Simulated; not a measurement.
Relaxed sheet of LaSCl:

```
La S Cl
1.0
     4.32971    0.00000    0.00000
    -2.16486    3.74964    0.00000
     0.00000    0.00000   32.00000
La S Cl
1 1 1
Direct
  0.00000 0.00000 0.50471
  0.33333 0.66667 0.54158
  0.66667 0.33333 0.45371
```

These are results of DFT PBE+D3(BJ), scalar-relativistic, plane waves, PAW, not measurements. Settings: cutoff 420 eV, Γ-centred mesh 6×6×1 on the computed 3-atom cell, Gaussian smearing of 0.02 eV; no spin polarisation. The sheet is isolated along c (Coulomb cut-off).

Atoms relax at each strain; gaps are the least on the k mesh and, where one was run, the band path; stress is positive in compression. Unstrained, the thickness is 2.812 Å; its gap was read on the k mesh alone and doesn't compare with the rows, so it is left out.

Under biaxial strain:

```tsv
strain (%)	ΔE (meV/cell)	σxx (N/m)	σyy (N/m)	gap	thickness (Å)
-4	?	?	?	?	?
-2	19.4	0.99	0.99	3.51 eV	2.918
+2	18.5	-0.89	-0.89	3.50 eV	2.707
+4	72.9	-1.71	-1.71	3.41 eV	2.603
+7	217.5	-2.78	-2.78	3.21 eV	2.450
```

(1) Fill in the missing row.

Spin-orbit coupling is left out, which matters for the bands of heavy elements. Empty f levels come out too low without a Hubbard U and can form the conduction band's edge or flat bands above it. The sheet is a generated trial structure of the 1T type, which may not exist.

Answers

(1) ΔE (meV/cell): 78.6, σxx (N/m): 2.05, σyy (N/m): 2.05, gap: 3.46 eV, thickness (Å): 3.027.

The stresses at ±2 % give slopes of 47 (xx) and 47 N/m (yy), which are C11 + C12 and C22 + C12 of the sheet. The energy agrees: (ΔE₊ + ΔE₋)/(ε²·A) with A = 16.23 Å² is 94 N/m, against their sum of 94 N/m.

Wall times with 3 atoms in the input, where recorded: PBE+D3(BJ) cell relaxation, 7.6 s; PBE+D3(BJ) relaxation (5 runs), 14 to 21 s each. They ran on 2 threads of Arm Neoverse V2. Launch command: `dft run input.yaml --threads 2 --pin off --max-ram 5632MiB --backend cpu --events-out ev --progress --plain --runs-dir out`. This isn't a like-for-like benchmark. The hosts were shared with other jobs. The program was a development build.
